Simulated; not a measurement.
# Two states of VO

```yaml
crystal:
  lattice:
    - [0.00000, 2.14706, 2.14706]
    - [2.14706, 0.00000, 2.14706]
    - [2.14706, 2.14706, 0.00000]
  atoms:
    - { symbol: V, position: [0.00000, 0.00000, 0.00000] }
    - { symbol: O, position: [0.50000, 0.50000, 0.50000] }
```

Single point with PBE, with U_eff = 2.7 eV on V d (all-electron-ortho-atomic projectors). Cutoff 420 eV, PAW datasets, 9×9×9 Γ-centred k mesh, fermi-dirac filling (width 0.1 eV).

State A: no moments (no spin polarisation). State B: V1 up (collinear spin).

Problem. Which state is lower, and how do they differ?

Solution. State B is lower by 850.0 meV an atom at zero smearing; in free energy at this smearing B lies -827.9 meV an atom from A.

```tsv
state	free energy (meV/atom)	largest moment in a small sphere (μB)	net moment (μB/cell)	gap on mesh (eV)	pressure (GPa)	largest force (eV/Å)
A	827.9	0.00	0.00	metal	-10.9	0.00
B	0.0	2.26	3.00	0.79	20.7	0.00
```

Origin: a known structure type with other elements, at an estimated volume, so it need not be a known compound. Caveats: atoms or cell far from equilibrium; odd electron count without spin polarisation, so a magnetic state may lie lower.

Of two timed runs behind this (inputs of 2 atoms), the shorter needed 21 s of wall time and the longer 77 s, on one thread (processor not recorded). The program was a development build.
